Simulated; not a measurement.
**TlSI, a known structure type with other elements, at an estimated volume**

```
CELL_PARAMETERS angstrom
4.13191 0.00000 0.00000
-2.06595 3.57834 0.00000
0.00000 0.00000 6.49830
ATOMIC_POSITIONS crystal
S 0.66670 0.33330 0.42270
I 0.33330 0.66670 0.72140
Tl 0.00000 0.00000 0.00000
```

Method: r2SCAN, no spin polarisation; PAW, plane waves to 500 eV, 9×9×5 Γ-centred mesh, fermi-dirac occupations (width 0.1 eV), atoms fixed.

(1) What happens at the Fermi level?

(2) Which atom feels the largest force, and which way?

(3) Which element gives electrons and which takes them?

(4) Describe some of the short contacts.

(5) What does the stress say?

Origin: a known structure type with other elements, at an estimated volume, so it need not be a known compound. Caveats: many states at the Fermi level without spin polarisation, so a magnetic state may lie lower; atoms or cell far from equilibrium.

Results:

(1) It is a metal, with about 3.9 states/eV a cell as the mean within 0.25 eV of the Fermi level, mostly S p (70 %) and I p (17 %).

(2) The largest is on Tl3: 1.74 eV/Å, components (0.00, 0.00, 1.74). It makes 127° with the line to a nearest neighbour, I2 at 2.99 Å.

(3) Bader charges in e: Tl +0.52, S -0.49, I -0.03. In the mean Tl gives up most and S takes most.

(4) I–Tl at 2.99 Å: least valence density 0.28 e/Å³ and ELF 0.30 there. S–I at 3.08 Å: least valence density 0.20 e/Å³ and ELF 0.27 there. These are pseudo-fields; inside the PAW spheres they differ from the all-electron ones.

(5) The pressure is 1.6 GPa (compression positive), so with the atoms held at these fractions the cell would first expand; the forces are large, so a full relaxation may end otherwise. The principal stresses -0.7, 2.8, 2.8 GPa differ, so its shape would change too.

Time and hardware: the run behind this (3 atoms in its input) needed 30 s (wall time) on one thread (processor not recorded). The program was a development build.
